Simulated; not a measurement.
Level of theory: DFT PBE, scalar-relativistic, plane waves, PAW. All cells share a 420 eV cutoff and Γ-centred k meshes spaced at most about 0.3 Å⁻¹ (2π included). No spin polarisation in the final relaxations.

Temperature and zero-point effects are left out.

Two forms of Zn2CdTe3 were relaxed alike.

A.

```xyz
12
Lattice="4.4572 0.0000 0.0000 -2.2286 3.8601 0.0000 0.0000 0.0000 22.1114" Properties=species:S:1:pos:R:3 pbc="T T T"
Zn    0.0000    2.5734    0.0694
Zn    0.0000    2.5734   14.6660
Zn    2.2286    1.2867    3.6103
Zn    2.2286    1.2867   11.1251
Cd    0.0000    2.5734    7.4162
Cd    2.2286    1.2867   18.4719
Te    0.0000    2.5734    2.7552
Te    0.0000    2.5734   10.2658
Te    0.0000    2.5734   17.3422
Te    2.2286    1.2867    6.2864
Te    2.2286    1.2867   13.8109
Te    2.2286    1.2867   21.3215
```

B.

```xyz
6
Lattice="4.4673 0.0000 0.0000 -2.2336 3.8688 0.0000 0.0000 0.0000 11.0010" Properties=species:S:1:pos:R:3 pbc="T T T"
Zn    0.0000    0.0000    0.0800
Zn    2.2336    1.2896    3.5991
Cd    0.0000    2.5792    7.2944
Te    0.0000    0.0000    8.4103
Te    0.0000    2.5792    4.4469
Te    2.2336    1.2896    0.9215
```

Question: Which form is favoured at zero pressure, and by what margin per atom?

Answer: B is lower, by 5 meV/atom. A has Zn and Cd ordered on wurtzite sites, space group P6_3mc (No. 186), 31.7 Å³/atom and a gap of 0.73 eV on its mesh; B has Zn and Cd ordered on zinc blende sites, space group P3m1 (No. 156), 31.7 Å³/atom and a gap of 0.71 eV. In A, Zn on its first site is surrounded by 4 Te at 2.69–2.71 Å; Cd is surrounded by 4 Te at 2.81–2.85 Å; around Te on its first site lie 4 Zn at 2.69–2.71 Å; 3 more sites not described. In B, around Zn on its first site lie 4 Te at 2.67–2.71 Å; around Cd lie 4 Te at 2.81–2.85 Å; Te on its first site is surrounded by 1 Zn at 2.67 Å and 3 Cd at 2.81 Å; 3 more sites not described. Both come from invented guesses.

Spin–orbit coupling, which can matter for Te, is left out. Kohn–Sham gaps at this level usually fall short of measured ones. The missing spin–orbit coupling can work the other way here. Cells relaxed within their symmetry can be saddle points.

Cost: of two of the runs behind this (PBE cell relaxation; inputs of 6 to 12 atoms), the shorter took 82 s of wall time and the longer 4.3 min, on one thread of Arm Neoverse V2. Launch command: `dft run input.yaml --threads 1 --pin off --max-ram 2560MiB --backend cpu --events-out ev --progress --plain --runs-dir out`. The hosts were shared, so the times are rough. The program was a development build.
